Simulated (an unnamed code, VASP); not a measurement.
# Cu3O in VASP and in the unnamed code

```
Cu O
1.0
     3.54412    0.00000    0.00000
     0.00000    3.54412    0.00000
     0.00000    0.00000    3.54412
Cu O
3 1
Direct
  0.00000 0.50000 0.50000
  0.50000 0.00000 0.50000
  0.50000 0.50000 0.00000
  0.00000 0.00000 0.00000
```

Change from the starting cell: species swapped into the PrIn3 type (Pm-3m, No. 221).

Alike in both runs: functional PBE; k mesh 14 × 14 × 14; occupations gaussian, width 0.1 eV; no spin polarisation.

The unnamed code relaxed the structure, and its values are those at the end. VASP's run is a single point on that final structure, the one shown.

```csv
,VASP,unnamed code
version,VASP 6.6.1,unnamed code
potentials or method,"VASP PAW PBE potentials, release 64 (Cu, O)","scalar-relativistic, plane waves, PAW"
plane-wave cutoff (eV),520,420
valence electrons in the cell,39,63
```

|  | VASP | unnamed code | unnamed code less VASP |
| --- | --- | --- | --- |
| gap on the k mesh at the Fermi level (eV) | none | none | - |
| pressure (GPa) | 0.2 | 0.0 | -0.19 |

A gap of «none» marks a metal or a gap that the smearing closes. The two sets of potentials don't hold the same shells in valence.

Caveats: an odd number of electrons without spin polarisation forces a metal; a magnetic or distorted state may lie lower; the run has no spin polarisation; semilocal functionals often make such compounds metallic where correlation or magnetic order opens a gap, which also shifts bond lengths.

Run times:

- unnamed code: 44 s of wall time on 1 thread of an Arm Neoverse V2, started by `dft run input.yaml --threads 1 --pin off --max-ram 2560MiB --backend cpu --events-out ev --progress --plain --runs-dir out`.

Each run was timed once on a shared host, so it is rough. The unnamed code's time covers its whole relaxation, of 4 steps. The unnamed code was a development build. These times show the scale of the cost.
